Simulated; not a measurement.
Input and steps of a relaxation of cell and atoms on BiS2 in the borrowed MoS2 type (No. 164) (a plane-wave code, PBEsol). The start is a rough guess from atomic radii.

```yaml
crystal:
  lattice:
    - [2.93585192, 0.0, 0.0]
    - [-1.46792596, 2.54252234, 0.0]
    - [0.0, 0.0, 19.9782235]
  atoms:
    - { symbol: Bi, position: [0.66666667, 0.33333333, 0.14883977] }
    - { symbol: Bi, position: [0.33333333, 0.66666667, 0.85116023] }
    - { symbol: S, position: [0.33333333, 0.66666667, 0.22037461] }
    - { symbol: S, position: [0.66666667, 0.33333333, 0.922749] }
    - { symbol: S, position: [0.33333333, 0.66666667, 0.077251] }
    - { symbol: S, position: [0.66666667, 0.33333333, 0.77962539] }
kpoints:
  mp_grid: { grid: [9, 9, 2] }
hamiltonian:
  xc: pbesol
scf:
  occupations: { method: fermi_dirac, width: 0.03 }
relax:
  f_tol: 0.01
  cell: {}
  max_steps: 120
```

Of the 40 recorded frames of the trajectory, 22 are shown, each with fractional positions and then forces in eV/Å along x, y and z. The last, and any step after a large change of cell, is solved on a basis re-selected at its cell; pressure is positive in compression.

Step 1: energy 0.0 meV/atom from step 1, largest force component 15.367 eV/Å, pressure +88.93 GPa; a = 2.936 Å, b = 2.936 Å, c = 19.978 Å, α = 90.00°, β = 90.00°, γ = 120.00°
```
Bi 0.6667 0.3333 0.1488     0.000   0.000  -0.024
Bi 0.3333 0.6667 0.8512     0.000   0.000   0.024
S  0.3333 0.6667 0.2204     0.000   0.000  15.367
S  0.6667 0.3333 0.9227     0.000   0.000  15.248
S  0.3333 0.6667 0.0773     0.000   0.000 -15.248
S  0.6667 0.3333 0.7796     0.000   0.000 -15.367
```

Step 2: energy -2447.5 meV/atom from step 1, largest force component 4.843 eV/Å, pressure +35.20 GPa; a = 3.073 Å, b = 3.073 Å, c = 20.747 Å, α = 90.00°, β = 90.00°, γ = 120.00°
```
Bi 0.6667 0.3333 0.1489     0.000   0.000   0.073
Bi 0.3333 0.6667 0.8511     0.000   0.000  -0.073
S  0.3333 0.6667 0.2300     0.000   0.000   4.843
S  0.6667 0.3333 0.9323     0.000   0.000   4.763
S  0.3333 0.6667 0.0677     0.000   0.000  -4.763
S  0.6667 0.3333 0.7700     0.000   0.000  -4.843
```

Step 3: energy -3076.9 meV/atom from step 1, largest force component 2.336 eV/Å, pressure +18.32 GPa; a = 3.215 Å, b = 3.215 Å, c = 21.170 Å, α = 90.00°, β = 90.00°, γ = 120.00°
```
Bi 0.6667 0.3333 0.1491     0.000   0.000   0.077
Bi 0.3333 0.6667 0.8509     0.000   0.000  -0.077
S  0.3333 0.6667 0.2317     0.000   0.000   2.336
S  0.6667 0.3333 0.9335     0.000   0.000   2.299
S  0.3333 0.6667 0.0665     0.000   0.000  -2.299
S  0.6667 0.3333 0.7683     0.000   0.000  -2.336
```

Step 4: energy -3392.1 meV/atom from step 1, largest force component 0.813 eV/Å, pressure +8.07 GPa; a = 3.358 Å, b = 3.358 Å, c = 21.387 Å, α = 90.00°, β = 90.00°, γ = 120.00°
```
Bi 0.6667 0.3333 0.1494     0.000   0.000   0.063
Bi 0.3333 0.6667 0.8506     0.000   0.000  -0.063
S  0.3333 0.6667 0.2335     0.000   0.000   0.813
S  0.6667 0.3333 0.9348     0.000   0.000   0.803
S  0.3333 0.6667 0.0652     0.000   0.000  -0.803
S  0.6667 0.3333 0.7665     0.000   0.000  -0.813
```

Step 5: energy -3510.3 meV/atom from step 1, largest force component 0.370 eV/Å, pressure +2.72 GPa; a = 3.504 Å, b = 3.504 Å, c = 21.370 Å, α = 90.00°, β = 90.00°, γ = 120.00°
```
Bi 0.6667 0.3333 0.1498     0.000   0.000   0.057
Bi 0.3333 0.6667 0.8502     0.000   0.000  -0.057
S  0.3333 0.6667 0.2333     0.000   0.000   0.321
S  0.6667 0.3333 0.9340     0.000   0.000   0.370
S  0.3333 0.6667 0.0660     0.000   0.000  -0.370
S  0.6667 0.3333 0.7667     0.000   0.000  -0.321
```

Step 6: energy -3533.7 meV/atom from step 1, largest force component 0.156 eV/Å, pressure +0.10 GPa; a = 3.587 Å, b = 3.587 Å, c = 21.035 Å, α = 90.00°, β = 90.00°, γ = 120.00°
```
Bi 0.6667 0.3333 0.1480     0.000   0.000   0.156
Bi 0.3333 0.6667 0.8520     0.000   0.000  -0.156
S  0.3333 0.6667 0.2327     0.000   0.000  -0.133
S  0.6667 0.3333 0.9372     0.000   0.000   0.126
S  0.3333 0.6667 0.0628     0.000   0.000  -0.126
S  0.6667 0.3333 0.7673     0.000   0.000   0.133
```

Step 7: energy -3561.3 meV/atom from step 1, largest force component 0.584 eV/Å, pressure -0.64 GPa; a = 3.650 Å, b = 3.650 Å, c = 20.206 Å, α = 90.00°, β = 90.00°, γ = 120.00°
```
Bi 0.6667 0.3333 0.1411     0.000   0.000   0.584
Bi 0.3333 0.6667 0.8589     0.000   0.000  -0.584
S  0.3333 0.6667 0.2280     0.000   0.000  -0.373
S  0.6667 0.3333 0.9469     0.000   0.000   0.422
S  0.3333 0.6667 0.0531     0.000   0.000  -0.422
S  0.6667 0.3333 0.7720     0.000   0.000   0.373
```

Task: How does the relaxation go on, and where does it end?

Result: The middle of the trajectory is left out here.
Step 8 (rejected): energy -3560.1 meV/atom from step 1, largest force component 1.063 eV/Å, pressure -0.14 GPa; a = 3.687 Å, b = 3.687 Å, c = 19.495 Å, α = 90.00°, β = 90.00°, γ = 120.00°
```
Bi 0.6667 0.3333 0.1348     0.000   0.000   1.063
Bi 0.3333 0.6667 0.8652     0.000   0.000  -1.063
S  0.3333 0.6667 0.2235     0.000   0.000  -0.498
S  0.6667 0.3333 0.9564     0.000   0.000   0.041
S  0.3333 0.6667 0.0436     0.000   0.000  -0.041
S  0.6667 0.3333 0.7765     0.000   0.000   0.498
```

Step 9: energy -3572.3 meV/atom from step 1, largest force component 0.470 eV/Å, pressure -0.19 GPa; a = 3.657 Å, b = 3.657 Å, c = 19.747 Å, α = 90.00°, β = 90.00°, γ = 120.00°
```
Bi 0.6667 0.3333 0.1408     0.000   0.000   0.470
Bi 0.3333 0.6667 0.8592     0.000   0.000  -0.470
S  0.3333 0.6667 0.2283     0.000   0.000  -0.251
S  0.6667 0.3333 0.9502     0.000   0.000   0.291
S  0.3333 0.6667 0.0498     0.000   0.000  -0.291
S  0.6667 0.3333 0.7717     0.000   0.000   0.251
```

Step 10: energy -3577.7 meV/atom from step 1, largest force component 0.221 eV/Å, pressure +0.18 GPa; a = 3.671 Å, b = 3.671 Å, c = 19.260 Å, α = 90.00°, β = 90.00°, γ = 120.00°
```
Bi 0.6667 0.3333 0.1416     0.000   0.000   0.221
Bi 0.3333 0.6667 0.8584     0.000   0.000  -0.221
S  0.3333 0.6667 0.2290     0.000   0.000  -0.014
S  0.6667 0.3333 0.9532     0.000   0.000   0.053
S  0.3333 0.6667 0.0468     0.000   0.000  -0.053
S  0.6667 0.3333 0.7710     0.000   0.000   0.014
```

Step 11: energy -3581.0 meV/atom from step 1, largest force component 0.064 eV/Å, pressure +0.13 GPa; a = 3.665 Å, b = 3.665 Å, c = 18.771 Å, α = 90.00°, β = 90.00°, γ = 120.00°
```
Bi 0.6667 0.3333 0.1468     0.000   0.000   0.064
Bi 0.3333 0.6667 0.8532     0.000   0.000  -0.064
S  0.3333 0.6667 0.2365     0.000   0.000  -0.009
S  0.6667 0.3333 0.9518     0.000   0.000  -0.032
S  0.3333 0.6667 0.0482     0.000   0.000   0.032
S  0.6667 0.3333 0.7635     0.000   0.000   0.009
```

Step 30: energy -3614.1 meV/atom from step 1, largest force component 0.229 eV/Å, pressure -0.86 GPa; a = 3.707 Å, b = 3.707 Å, c = 11.380 Å, α = 90.00°, β = 90.00°, γ = 120.00°
```
Bi 0.6667 0.3333 0.2494     0.000   0.000  -0.229
Bi 0.3333 0.6667 0.7506     0.000   0.000   0.229
S  0.3333 0.6667 0.3999     0.000   0.000   0.100
S  0.6667 0.3333 0.9081     0.000   0.000  -0.019
S  0.3333 0.6667 0.0919     0.000   0.000   0.019
S  0.6667 0.3333 0.6001     0.000   0.000  -0.100
```

Step 31 (rejected): energy -3612.6 meV/atom from step 1, largest force component 0.049 eV/Å, pressure +1.92 GPa; a = 3.682 Å, b = 3.682 Å, c = 11.091 Å, α = 90.00°, β = 90.00°, γ = 120.00°
```
Bi 0.6667 0.3333 0.2508     0.000   0.000   0.049
Bi 0.3333 0.6667 0.7492     0.000   0.000  -0.049
S  0.3333 0.6667 0.4095     0.000   0.000  -0.024
S  0.6667 0.3333 0.9050     0.000   0.000   0.039
S  0.3333 0.6667 0.0950     0.000   0.000  -0.039
S  0.6667 0.3333 0.5905     0.000   0.000   0.024
```

Step 32: energy -3616.0 meV/atom from step 1, largest force component 0.017 eV/Å, pressure +0.09 GPa; a = 3.695 Å, b = 3.695 Å, c = 11.277 Å, α = 90.00°, β = 90.00°, γ = 120.00°
```
Bi 0.6667 0.3333 0.2486     0.000   0.000   0.017
Bi 0.3333 0.6667 0.7514     0.000   0.000  -0.017
S  0.3333 0.6667 0.4029     0.000   0.000  -0.002
S  0.6667 0.3333 0.9080     0.000   0.000   0.001
S  0.3333 0.6667 0.0920     0.000   0.000  -0.001
S  0.6667 0.3333 0.5971     0.000   0.000   0.002
```

Step 33: energy -3616.0 meV/atom from step 1, largest force component 0.004 eV/Å, pressure 0.00 GPa; a = 3.696 Å, b = 3.696 Å, c = 11.280 Å, α = 90.00°, β = 90.00°, γ = 120.00°
```
Bi 0.6667 0.3333 0.2489     0.000   0.000   0.000
Bi 0.3333 0.6667 0.7511     0.000   0.000   0.000
S  0.3333 0.6667 0.4032     0.000   0.000   0.000
S  0.6667 0.3333 0.9077     0.000   0.000  -0.004
S  0.3333 0.6667 0.0923     0.000   0.000   0.004
S  0.6667 0.3333 0.5968     0.000   0.000   0.000
```

Step 34: energy -3667.2 meV/atom from step 1, largest force component 0.007 eV/Å, pressure +2.92 GPa; a = 3.696 Å, b = 3.696 Å, c = 11.280 Å, α = 90.00°, β = 90.00°, γ = 120.00°
```
Bi 0.6667 0.3333 0.2489     0.000   0.000   0.000
Bi 0.3333 0.6667 0.7511     0.000   0.000   0.000
S  0.3333 0.6667 0.4032     0.000   0.000  -0.005
S  0.6667 0.3333 0.9077     0.000   0.000  -0.007
S  0.3333 0.6667 0.0923     0.000   0.000   0.007
S  0.6667 0.3333 0.5968     0.000   0.000   0.005
```

Step 35: energy -3685.8 meV/atom from step 1, largest force component 0.056 eV/Å, pressure +1.43 GPa; a = 3.771 Å, b = 3.771 Å, c = 11.116 Å, α = 90.00°, β = 90.00°, γ = 120.00°
```
Bi 0.6667 0.3333 0.2494     0.000   0.000  -0.011
Bi 0.3333 0.6667 0.7506     0.000   0.000   0.011
S  0.3333 0.6667 0.4037     0.000   0.000  -0.030
S  0.6667 0.3333 0.9064     0.000   0.000  -0.056
S  0.3333 0.6667 0.0936     0.000   0.000   0.056
S  0.6667 0.3333 0.5963     0.000   0.000   0.030
```

Step 36: energy -3694.6 meV/atom from step 1, largest force component 0.093 eV/Å, pressure +0.18 GPa; a = 3.853 Å, b = 3.853 Å, c = 10.949 Å, α = 90.00°, β = 90.00°, γ = 120.00°
```
Bi 0.6667 0.3333 0.2512     0.000   0.000  -0.033
Bi 0.3333 0.6667 0.7488     0.000   0.000   0.033
S  0.3333 0.6667 0.4058     0.000   0.000  -0.093
S  0.6667 0.3333 0.9022     0.000   0.000  -0.047
S  0.3333 0.6667 0.0978     0.000   0.000   0.047
S  0.6667 0.3333 0.5942     0.000   0.000   0.093
```

Step 37: energy -3695.4 meV/atom from step 1, largest force component 0.118 eV/Å, pressure +0.48 GPa; a = 3.902 Å, b = 3.902 Å, c = 10.811 Å, α = 90.00°, β = 90.00°, γ = 120.00°
```
Bi 0.6667 0.3333 0.2501     0.000   0.000  -0.008
Bi 0.3333 0.6667 0.7499     0.000   0.000   0.008
S  0.3333 0.6667 0.4012     0.000   0.000   0.118
S  0.6667 0.3333 0.9011     0.000   0.000   0.116
S  0.3333 0.6667 0.0989     0.000   0.000  -0.116
S  0.6667 0.3333 0.5988     0.000   0.000  -0.118
```

Step 38: energy -3695.9 meV/atom from step 1, largest force component 0.004 eV/Å, pressure -0.04 GPa; a = 3.903 Å, b = 3.903 Å, c = 10.824 Å, α = 90.00°, β = 90.00°, γ = 120.00°
```
Bi 0.6667 0.3333 0.2500     0.000   0.000  -0.001
Bi 0.3333 0.6667 0.7500     0.000   0.000   0.001
S  0.3333 0.6667 0.4024     0.000   0.000  -0.004
S  0.6667 0.3333 0.9024     0.000   0.000  -0.004
S  0.3333 0.6667 0.0976     0.000   0.000   0.004
S  0.6667 0.3333 0.5976     0.000   0.000   0.004
```

Step 39: energy -3695.9 meV/atom from step 1, largest force component 0.001 eV/Å, pressure 0.00 GPa; a = 3.898 Å, b = 3.898 Å, c = 10.836 Å, α = 90.00°, β = 90.00°, γ = 120.00°
```
Bi 0.6667 0.3333 0.2500     0.000   0.000   0.000
Bi 0.3333 0.6667 0.7500     0.000   0.000   0.000
S  0.3333 0.6667 0.4024     0.000   0.000   0.001
S  0.6667 0.3333 0.9024     0.000   0.000   0.001
S  0.3333 0.6667 0.0976     0.000   0.000  -0.001
S  0.6667 0.3333 0.5976     0.000   0.000  -0.001
```

Step 40: energy -3696.2 meV/atom from step 1, largest force component 0.000 eV/Å, pressure 0.00 GPa; a = 3.898 Å, b = 3.898 Å, c = 10.836 Å, α = 90.00°, β = 90.00°, γ = 120.00°
```
Bi 0.6667 0.3333 0.2500     0.000   0.000   0.000
Bi 0.3333 0.6667 0.7500     0.000   0.000   0.000
S  0.3333 0.6667 0.4024     0.000   0.000   0.000
S  0.6667 0.3333 0.9024     0.000   0.000   0.000
S  0.3333 0.6667 0.0976     0.000   0.000   0.000
S  0.6667 0.3333 0.5976     0.000   0.000   0.000
```

The walk took 38 steps and changed the volume by -4.4 %. The last SCF, on a fresh basis, lies 3696 meV an atom below the first. At the end: the symmetry is P6_3/mmc (No. 194, hexagonal); conventional cell a = 3.898 Å, c = 10.836 Å, 23.77 Å³ an atom. Bi is surrounded by 6 S at 2.79 Å; S is surrounded by 3 Bi at 2.79 Å.

Run as `dft run input.yaml --threads 2 --pin off --max-ram 2211MiB --backend cpu --events-out ev --progress --plain --runs-dir out`.

Task: It ran on 2 threads of Arm Neoverse V1 (shared host). About how long did it take, and how much host memory at the peak?

Result: About 2.7 min, with a peak of 0.46 GiB.

(Calculated; spin-unpolarised; the phase may be known or hypothetical.)

Overlapping bands make a metal at that level, for which these meshes are coarse; small forces, stresses and energy differences are uncertain. A small overlap in a semilocal functional can be an artefact that a hybrid or GW lifts.
